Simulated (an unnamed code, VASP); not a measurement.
**Cross-check of CdAg (CdAg in the L10 ordering) between VASP and the unnamed code**

One calculation is typed for both programs; each brings its own data sets. How far apart do they land? The cell is generated by rule, not measured, and may not be a known phase. The cell is taken from a series of runs on this material, whose earlier steps may have relaxed, scaled, displaced or heated it; both programs get it as it stands.

Method: plane waves, with VASP 6.6.1 beside it; PBE, in the unnamed code.

The structure was built from a prototype and need not be the compound's stable phase.

## (1) The structure

It takes space group P4/mmm (No. 123, tetragonal). Conventional cell: a = 3.162 Å, b = 3.162 Å, c = 3.888 Å, α = 90.00°, β = 90.00°, γ = 90.00°. Ag has 8 Cd at 2.96 Å and 4 Ag at 3.16 Å nearest. Nearest to Cd lie 8 Ag at 2.96 Å and 4 Cd at 3.16 Å. Farther neighbours are not listed.

Structure file:

```cif
data_structure
_symmetry_space_group_name_H-M 'P 1'
_symmetry_Int_Tables_number 1
_cell_length_a 3.1622
_cell_length_b 3.1622
_cell_length_c 3.8876
_cell_angle_alpha 90.000
_cell_angle_beta 90.000
_cell_angle_gamma 90.000
_cell_volume 38.87
loop_
_atom_site_label
_atom_site_type_symbol
_atom_site_fract_x
_atom_site_fract_y
_atom_site_fract_z
_atom_site_occupancy
Ag1 Ag 0.00000 0.00000 0.00000 1
Cd2 Cd 0.50000 0.50000 0.50000 1
```

## (2) VASP: relaxation of cell and atoms, PBE, pair 1

The relaxed volume is the usual yardstick between codes: in a stiff, nearly cubic crystal its relative difference is about their pressure difference at one cell divided by the bulk modulus.

Lines of VASP's logs that name or quote its potential files are left out.

INCAR

```
SYSTEM = CdAg
PREC = Accurate
ENCUT = 500
EDIFF = 1E-07
NELM = 120
ISMEAR = 1
SIGMA = 0.2
LREAL = .FALSE.
ALGO = Normal
GGA = PE
NBANDS = 17
LASPH = .TRUE.
LORBIT = 11
LWAVE = .FALSE.
LCHARG = .FALSE.
ISIF = 3
IBRION = 2
NSW = 80
EDIFFG = -0.005
GGA_COMPAT = .FALSE.
NELMIN = 4
KPAR = 2
```

POSCAR

```
CdAg
1.0
    3.1621910000      0.0000000000      0.0000000000
    0.0000000000      3.1621910000      0.0000000000
    0.0000000000      0.0000000000      3.8875980000
Ag Cd
1 1
Direct
    0.0000000000      0.0000000000      0.0000000000
    0.5000001581      0.5000001581      0.5000000000
```

KPOINTS

```
Automatic mesh
0
Gamma
10 10 8
0 0 0
```

Potentials, in the order of the species: Ag and Cd (PBE family, release 64).

Run with:

```
$ mpirun -np 2 vasp_std
```

Numbers of over 12 decimals in the logs are rounded to 6 here.

The program printed:

```text
[banner, memory and clock lines left out]
running    2 mpi-ranks, on    1 nodes
 distrk:  each k-point on    1 cores,    2 groups
 distr:  one band on    1 cores,    1 groups

 POSCAR found type information on POSCAR AgCd
 POSCAR found :  2 types and       2 ions
 LDA part: xc-table for (Slater+PW92), standard interpolation
 POSCAR, INCAR and KPOINTS ok, starting setup
 FFT: planning ... GRIDC
 FFT: planning ... GRID_SOFT
 FFT: planning ... GRID
 WAVECAR not read
 entering main loop
       N       E                     dE             d eps       ncg     rms          rms(c)
DAV:   1     0.144175831637E+03    0.14418E+03   -0.11706E+04  3682   0.125E+03
DAV:   2    -0.115573570286E+01   -0.14533E+03   -0.13988E+03  3662   0.314E+02
DAV:   3    -0.387455062076E+01   -0.27188E+01   -0.27128E+01  4190   0.503E+01
DAV:   4    -0.388092596975E+01   -0.63753E-02   -0.63746E-02  4224   0.217E+00
DAV:   5    -0.388097115406E+01   -0.45184E-04   -0.45184E-04  4234   0.190E-01    0.559E+00
DAV:   6    -0.360287528972E+01    0.27810E+00   -0.10100E+00  3685   0.105E+01    0.391E+00
DAV:   7    -0.358757675528E+01    0.15299E-01   -0.29811E-02  3873   0.244E+00    0.237E+00
DAV:   8    -0.358417019624E+01    0.34066E-02   -0.96493E-03  3954   0.974E-01    0.215E-01
DAV:   9    -0.358411422257E+01    0.55974E-04   -0.88803E-04  3979   0.396E-01    0.965E-02
DAV:  10    -0.358413481949E+01   -0.20597E-04   -0.62901E-05  4194   0.807E-02    0.267E-02
DAV:  11    -0.358413868485E+01   -0.38654E-05   -0.85754E-06  4050   0.440E-02    0.680E-03
DAV:  12    -0.358413855183E+01    0.13301E-06   -0.52280E-07  3884   0.822E-03    0.163E-03
DAV:  13    -0.358413842051E+01    0.13133E-06   -0.18091E-08  2070   0.139E-03    0.230E-04
DAV:  14    -0.358413840830E+01    0.12210E-07   -0.25958E-09  1915   0.568E-04
   1 F= -.35841384E+01 E0= -.35840286E+01  d E =-.358414E+01
 curvature:   0.00 expect dE= 0.000E+00 dE for cont linesearch  0.000E+00
 trial: gam= 0.00000 g(F)=  0.000E+00 g(S)=  0.343E-03 ort = 0.000E+00 (trialstep = 0.100E+01)
 search vector abs. value=  0.343E-03
 bond charge predicted
       N       E                     dE             d eps       ncg     rms          rms(c)
DAV:   1    -0.359187059444E+01   -0.77322E-02   -0.12725E-01  3630   0.425E+00    0.611E-01
DAV:   2    -0.358470313149E+01    0.71675E-02   -0.21445E-02  3620   0.173E+00    0.189E-01
DAV:   3    -0.358435453157E+01    0.34860E-03   -0.58095E-04  3991   0.311E-01    0.146E-01
DAV:   4    -0.358427438616E+01    0.80145E-04   -0.52433E-05  3976   0.646E-02    0.604E-02
DAV:   5    -0.358425680120E+01    0.17585E-04   -0.10233E-05  4029   0.249E-02    0.412E-03
DAV:   6    -0.358425659840E+01    0.20280E-06   -0.26311E-07  3855   0.494E-03    0.168E-03
DAV:   7    -0.358425657551E+01    0.22883E-07   -0.56228E-08  2024   0.263E-03
   2 F= -.35842566E+01 E0= -.35841371E+01  d E =-.118167E-03
 trial-energy change:   -0.000118  1 .order   -0.000123   -0.000343    0.000097
 step:   0.7681(harm=  0.7797)  dis= 0.00000  next Energy=    -3.584268 (dE=-0.129E-03)
 bond charge predicted
       N       E                     dE             d eps       ncg     rms          rms(c)
DAV:   1    -0.358467777114E+01   -0.42117E-03   -0.68421E-03  3626   0.983E-01    0.140E-01
DAV:   2    -0.358428465942E+01    0.39311E-03   -0.11730E-03  3620   0.404E-01    0.429E-02
DAV:   3    -0.358426852524E+01    0.16134E-04   -0.31135E-05  3976   0.727E-02    0.329E-02
DAV:   4    -0.358426720556E+01    0.13197E-05   -0.27874E-06  3985   0.149E-02    0.141E-02
DAV:   5    -0.358426830323E+01   -0.10977E-05   -0.58523E-07  3967   0.594E-03    0.949E-04
DAV:   6    -0.358426841349E+01   -0.11026E-06   -0.13870E-08  1903   0.114E-03    0.411E-04
DAV:   7    -0.358426842672E+01   -0.13225E-07   -0.34622E-09  1814   0.676E-04
   3 F= -.35842684E+01 E0= -.35841512E+01  d E =-.130018E-03
 curvature:  -0.39 expect dE=-0.572E-06 dE for cont linesearch -0.426E-08
 trial: gam=-0.00136 g(F)=  0.726E-60 g(S)=  0.147E-05 ort = 0.194E-05 (trialstep = 0.954E+00)
 search vector abs. value=  0.147E-05
 reached required accuracy - stopping structural energy minimisation
```

OUTCAR, selected parts (step 2):

```text
ion  position               nearest neighbor table
   1  0.000  0.000  0.000-   2 2.96   2 2.96   2 2.96   2 2.96   2 2.96   2 2.96   2 2.96   2 2.96

  LATTYP: Found a simple tetragonal cell.
 ALAT       =     3.1621910000
 C/A-ratio  =     1.2294001216

 Subroutine GETGRP returns: Found 16 space group operations
 (whereof 16 operations were pure point group operations)

The static configuration has the point symmetry D_4h.

 Found    105 irreducible k-points:

   k-points           NKPTS =    105   k-points in BZ     NKDIM =    105   number of bands    NBANDS=     17

   dimension x,y,z NGX =    24 NGY =   24 NGZ =   28
   dimension x,y,z NGXF=    48 NGYF=   48 NGZF=   56

   ENCUT  =  500.0 eV  36.75 Ry    6.06 a.u.   5.77  5.77  7.09*2*pi/ulx,y,z

   NELECT =      23.0000    total number of electrons

 k-points in reciprocal lattice and weights: Automatic mesh
   0.00000000  0.00000000  0.00000000       0.001
   0.10000000  0.00000000  0.00000000       0.005
   0.20000000  0.00000000  0.00000000       0.005
   0.30000000  0.00000000  0.00000000       0.005
   0.40000000  0.00000000  0.00000000       0.005
   0.50000000  0.00000000  0.00000000       0.003
   0.10000000  0.10000000  0.00000000       0.005
   0.20000000  0.10000000  0.00000000       0.010
   0.30000000  0.10000000  0.00000000       0.010
[...]
0.50000000  0.40000000  0.50000000       0.005
   0.50000000  0.50000000  0.50000000       0.001

 average (electrostatic) potential at core
       1 -74.2597       2 -36.8654

 E-fermi :   5.3706

 k-point     1 :       0.0000    0.0000    0.0000
  band No.  band energies     occupation
    ...
      7      -0.0143      2.00000
      8       0.2772      2.00000
      9       1.0741      2.00000
     10       1.0741      2.00000
     11       1.2406      2.00000
     12       7.0644     -0.00000
     13      11.2547      0.00000
     14      12.2123      0.00000
     15      12.2123      0.00000
     16      17.3552      0.00000
    ...

 k-point     2 :       0.1000    0.0000    0.0000
  band No.  band energies     occupation
    ...
      7       0.0276      2.00000
      8       0.2980      2.00000
      9       0.9550      2.00000
     10       1.0625      2.00000
     11       1.1822      2.00000
     12       7.3902     -0.00000
     13      10.6523      0.00000
     14      11.5525      0.00000
     15      12.4820      0.00000
     16      17.4267      0.00000
    ...

 k-point     3 :       0.2000    0.0000    0.0000
  band No.  band energies     occupation
    ...
      7       0.0892      2.00000
      8       0.4132      2.00000
      9       0.6782      2.00000
     10       1.0319      2.00000
     11       1.0354      2.00000
     12       8.2828     -0.00000
     13       8.4432     -0.00000
     14      11.6381      0.00000
     15      13.2587      0.00000
     16      17.4731      0.00000
    ...

  Total       -0.0032183     -0.0032183      0.0063439      0.0000000     -0.0000000      0.0000000
  in kB       -0.1321382     -0.1321382      0.2604693      0.0000000     -0.0000000      0.0000000
  external PRESSURE =      -0.0012690 kB  Pullay stress =       0.0000000 kB

  energy-cutoff  :      500.00
  volume of cell :       39.02
      direct lattice vectors                 reciprocal lattice vectors
     3.165940015  0.000000000  0.000000000     0.315861954  0.000000000  0.000000000
     0.000000000  3.165940015 -0.000000000     0.000000000  0.315861954  0.000000000
     0.000000000 -0.000000000  3.893186117     0.000000000  0.000000000  0.256859028

 POSITION                                       TOTAL-FORCE (eV/Angst)
 -----------------------------------------------------------------------------------
      0.00000      0.00000      0.00000         0.000000      0.000000      0.000000
      1.58297      1.58297      1.94659         0.000000     -0.000000      0.000000
 -----------------------------------------------------------------------------------
    total drift:                               -0.000137     -0.000137      0.000000

  FREE ENERGIE OF THE ION-ELECTRON SYSTEM (eV)
  ---------------------------------------------------
  free  energy   TOTEN  =        -3.5842684267 eV

  energy  without entropy=       -3.5839165977  energy(sigma->0) =       -3.58415115

 reached required accuracy - stopping structural energy minimisation

 total charge
# of ion       s       p       d       tot
------------------------------------------
    1        0.403   0.282   9.147   9.831
    2        0.493   0.315   9.492  10.300
--------------------------------------------------
tot          0.896   0.597  18.639  20.131

[... 3 further parts left out ...]
```

CONTCAR:

```
CdAg
   1.00000000000000
     3.1659400148635655    0.0000000000000000    0.0000000000000000
     0.0000000000000000    3.1659400148635655   -0.0000000000000000
     0.0000000000000000   -0.0000000000000000    3.8931861169500346
  Ag              Cd
     1     1
Direct
     0.0000000000000000    0.0000000000000000    0.0000000000000000
     0.5000001581000006    0.5000001581000006    0.5000000000000000
```

## (3) the unnamed code: relaxation of cell and atoms, PBE, pair 1

The unnamed code runs on its default PAW (the set named soft_2) files.

The same cell, functional, mesh and smearing now go to the unnamed code, which takes its cutoff from its data sets.

input.yaml

```yaml
crystal:
  lattice:
    - [3.1621911999, 0.0, 0.0]
    - [0.0, 3.1621911999, 0.0]
    - [0.0, 0.0, 3.8875979441]
  atoms:
    - { symbol: Ag, position: [0.0, 0.0, 0.0] }
    - { symbol: Cd, position: [0.5, 0.5, 0.5] }
kpoints:
  mp_grid: { grid: [10, 10, 8] }
hamiltonian:
  xc: pbe
scf:
  occupations: { method: methfessel_paxton, width: 0.2 }
output:
  forces: true
  stress: true
  eigenvalues: true
relax:
  adjacent_minimum: "off"
  f_tol: 0.001
  max_steps: 60
  cell: { stress_tol: 0.01 }
```

Run with:

```
$ dft run input.yaml --threads 4 --pin off --max-ram 8192MiB --backend cpu --events-out ev --progress --plain --runs-dir out
```

The program printed:

```text
Engine: dft, aarch64-unknown-linux-gnu
Pseudopotentials: kind: paw
Pseudopotential: Ag, paw, valence charge 19, recommended cutoff 420 eV (normal), Ag.paw
Pseudopotential: Cd, paw, valence charge 20, recommended cutoff 420 eV (normal), Cd.paw
Functional definition: PBE
  parameter kappa = 0.804
  parameter beta = 0.066725
  exchange = pbe_x(kappa = kappa, mu = beta*pi^2/3)
  correlation = pbe_c(beta = beta)
Crystal: 2 atoms, lattice volume = 38.874 Å³
Basis set: ecut = 420 eV, 781 PW (Γ), exchange–correlation on 48×48×54 points (8 copies of the dense FFT grid, shifted against one another)
Bands: 24, of which v1, the nominal top of the filled ones, is band 20 counted from 1 (19 counted from 0)
Symmetry: 16 space group operations
Space group: P4/mmm (ITA 123), of the structure as read, at distance tolerance 3.4e-5 Å
k-points: 105 of 800
Non-local potential: Ag, projectors of the file, l = 0: 3, l = 1: 2, l = 2: 2, l = 3: 1
Non-local potential: Cd, projectors of the file, l = 0: 3, l = 1: 2, l = 2: 2, l = 3: 1
PAW form: soft (Blöchl's): semilocal exchange-correlation on the pseudo side does not see the compensation charge
PAW one-centre angular grid: Ag, 590 points (default); XC on 64 Gauss nodes
PAW one-centre angular grid: Cd, 590 points (default); XC on 64 Gauss nodes
Initial density: superposition of atomic densities (neutral atoms: chi_scale 0, normalization atom), corrected by the library's trained network
Initial wavefunctions: pseudopotential atomic-orbital guess
Functional: x = pbe(κ = 0.804, μ = 0.219515), c = pbe(β = 0.066725)
SCF iter   1: F=—  HF=-15845.136671 eV  |F-HF|=—  |Δ(HF+E_count)|=         —  Δρ=1.24e-3  dr2=5.43e-4  ethr=1.77e-3  ⟨swp⟩=4.8  Hψ=9191  notcnv=0
preconditioner: auto → Kerker (q_TF=auto, 2.730 Å⁻¹)  [metal: Δε(μ)=0.029 eV  Ē_g=12.631 eV  σ=0.200 eV  W_gap=0.12  n_scr=14 (ndim 8)  ℏωp=28.6 eV  f_vac=0.000  D(μ)=0.57/eV (n_scr^D=2)]
SCF iter   2: F=—  HF=-15845.137195 eV  |F-HF|=—  |Δ(HF+E_count)|=   5.24e-4  S|Δr|=    0.00e0  Δρ=6.93e-4  dr2=1.56e-4  ethr=1.39e-6  ⟨swp⟩=2.2  Hψ=4605  notcnv=0
SCF iter   3: F=—  HF=-15845.137209 eV  |F-HF|=—  |Δ(HF+E_count)|=   1.39e-5  S|Δr|=    0.00e0  Δρ=2.40e-4  dr2=2.62e-5  ethr=4.01e-7  ⟨swp⟩=1.1  Hψ=2583  notcnv=0
SCF iter   4: F=—  HF=-15845.137218 eV  |F-HF|=—  |Δ(HF+E_count)|=   8.96e-6  S|Δr|=    0.00e0  Δρ=8.09e-5  dr2=2.41e-6  ethr=6.72e-8  ⟨swp⟩=2.0  Hψ=3078  notcnv=0
SCF iter   5: F=—  HF=-15845.137218 eV  |F-HF|=—  |Δ(HF+E_count)|=   1.66e-7  S|Δr|=    0.00e0  Δρ=2.44e-5  dr2=2.33e-7  ethr=6.18e-9  ⟨swp⟩=2.1  Hψ=3822  notcnv=0
SCF iter   6: F=-15845.137218 eV  HF=-15845.137218 eV  |F-HF|=1.59e-8  |Δ(HF+E_count)|=   2.17e-8  S|Δr|=    0.00e0  Δρ=9.68e-6  dr2=3.08e-8  ethr=2.56e-10  ⟨swp⟩=5.1  Hψ=8855  notcnv=0
SCF 1 converged in 6 iterations: F = -15845.137218 eV  dr2 = 3.08e-8
  greatest PAW one-centre occupation: 1.000 electrons in one spin orbital (limit 2), on the Ag atom at site 0 (counted from 0), in its partial waves of l = 0
relax step   1: F+E_penalty+E_count = -15845.13721790 eV  Δ(F+E_penalty+E_count) = +0.000e0 eV  max|allowed force component| = 3.606e-28 eV/Å  Δτ_max = 0.0000 Å  P = -0.020 GPa  Ω = 38.874 Å³  (6 SCF iters, dr2 threshold 1.00e-7 eV, accepted)
[...]
relax step   2: F+E_penalty+E_count = -15845.13722537 eV  Δ(F+E_penalty+E_count) = -7.467e-6 eV  max|allowed force component| = 2.367e-30 eV/Å  Δτ_max = 0.0000 Å  P = +0.012 GPa  Ω = 38.857 Å³  energy of the carried Pulay correction = +6.939e-6 eV  (4 SCF iters, dr2 threshold 1.28e-9 eV, accepted)
[...]
relax step   3: F+E_penalty+E_count = -15845.13722304 eV  Δ(F+E_penalty+E_count) = +2.323e-6 eV  max|allowed force component| = 3.550e-30 eV/Å  Δτ_max = 0.0000 Å  P = +0.000 GPa  Ω = 38.863 Å³  energy of the carried Pulay correction = +4.384e-6 eV  (4 SCF iters, dr2 threshold 3.66e-10 eV, accepted)
[...]
relax step   4: F+E_penalty+E_count = -15845.13721701 eV  Δ(F+E_penalty+E_count) = +6.034e-6 eV  max|allowed force component| = 2.367e-30 eV/Å  Δτ_max = 0.0000 Å  P = +0.000 GPa  Ω = 38.863 Å³  stress off target by 6.88e-4 GPa  SCF on the basis re-selected at this cell (its energy is not comparable with the rows above)  (5 SCF iters)
basis re-selected at this cell: Δ(F+E_penalty+E_count) = +6.034e-6 eV, ΔP = +0.000 GPa vs the last step (what re-selecting the basis moved, of the pressure what is left beyond the Pulay correction that the steps carried, after the strain that the cell walked since its last selection, with what the two solves' SCF thresholds leave and, on support functions, any second-order correction that the steps lacked; it is no m [...]
SCF converged after 5 iterations
Stability not checked: this state was not tested for a lower state beside it, because cold or Methfessel-Paxton smearing, or corrected tetrahedra, fill the levels in a way that the test cannot read (fill_not_monotonic; see scf.lower_state_search)
Free energy (F): -15845.137217 eV
Harris-Foulkes:  -15845.137217 eV  (|F-HF|=3.64e-12)
Internal energy: -15845.136952 eV  (E = F + TS)
E sigma→0 (E₀):  -15845.137151 eV
Entropy (-TS):   -0.000265 eV (-0.133 meV/atom)
Fermi energy:    15.848794 eV
--- Per-component energies (eV) ---
  E_band       = -639.363279
  E_kinetic    = 1031.390159
  E_local      = -5141.203557  (includes V_loc(G=0)·N_el)
  E_nonlocal   = 112.047781
  E_hartree    = 2382.434203
  E_xc         = -361.973093
  E_vxc        = -457.052263  (∫ρ·V_xc dr)
  E_paw        = -7983.877838  (= ΣΔE_a)
  E_vpaw       = -949.414117  (= ΣTr[D̂ρ^β])
  E_aug_tail   = 0.000339  (compensation charges beyond the density's cutoff)
  E_ewald      = -5883.954945
  E_smearing   = -0.000265  (= −TS)
  E_closure    = -0.000000  (closes the sum)
  Σ components = -15845.137217   (vs F -15845.137217, Δ=0.00e0)
--- Forces (eV/Å), atoms counted from 1 ---
  atom   1  Ag     0.00000000     0.00000000     0.00000000
  atom   2  Cd     0.00000000     0.00000000     0.00000000
  max |Σ_I F_I| component: 7.89e-30 eV/Å
--- Stress (GPa, compression-positive) ---
       -0.000017       0.000000       0.000000
        0.000000      -0.000017      -0.000000
        0.000000      -0.000000       0.000688
  P = ⅓ Tr σ = 0.0002 GPa (0.002 kbar)
--- Band table (eV; the first three rows and the last of 105) ---
  k-point 0: bands = [... 16 lower, 11.5678, 11.5678, 11.7336, 17.5225, 21.7675, 22.6379, 22.6379, 27.8654]
  k-point 1: bands = [... 16 lower, 11.5151, 11.5151, 11.7255, 16.3113, 22.9293, 22.9293, 23.2626, 27.8685]
  k-point 2: bands = [... 16 lower, 11.3909, 11.3909, 11.7058, 14.3596, 23.7632, 23.7632, 26.0807, 27.9165]
  k-point 104: bands = [... 16 lower, 11.6131, 12.1321, 18.3031, 19.3975, 19.3975, 19.7057, 19.7057, 20.3296]
--- Relaxed structure (3 steps of the walk, 3 accepted, 1 SCFs on fresh bases) ---
  F+E_penalty+E_count = -15845.13721701 eV   max|allowed force component| = 2.367e-30 eV/Å   (the final SCF, on the basis selected at the relaxed cell)
  cell:  # Å, volume = 38.8631 Å³
    - [3.161780, 0, 0]
    - [0, 3.161780, 0]
    - [0, 0, 3.887537]
  atoms:
    - { symbol: Ag, position: [0, 0, 0] }
    - { symbol: Cd, position: [0.5, 0.5, 0.5] }
```

The job ended after 5.1 s (4 threads of Arm Neoverse V1, shared host; peak memory 0.4 GiB).

## (4) Side by side

Known differences besides the potentials themselves: the data sets hold 39 valence electrons in the unnamed code (on its default PAW (the set named soft_2) files) and 23 in VASP; the cutoff is 420 eV in the unnamed code and 500 eV in VASP; the unnamed code adds a Pulay correction to the stress that steers its cell, VASP none. Total energies have different zeros and are not compared.

The two programs side by side:

| quantity | unnamed code | VASP | difference |
| --- | --- | --- | --- |
| volume (Å³) | 38.86 | 39.02 | -0.41 % |
| edge a after relaxation, in the typed setting (Å) | 3.162 | 3.166 | -0.13 % |
| edge c after relaxation, in the typed setting (Å) | 3.888 | 3.893 | -0.15 % |

(Continued in part 2 of 2.)

[Lines on the potential files, build, host, timing and source positions are cut from VASP's logs without a mark.]

[Logs are printed without paths, hosts, clocks, repeated set-up lines and the standing remarks that a program may print on its own settings, such as how far it seeks lower states.]

[Hosts, paths, dates, database ids (printed as entryN), source tags and the programs' standing remarks are cut or masked in the printed files.]

[VASP runs that did not converge can be left out without a line of their own.]
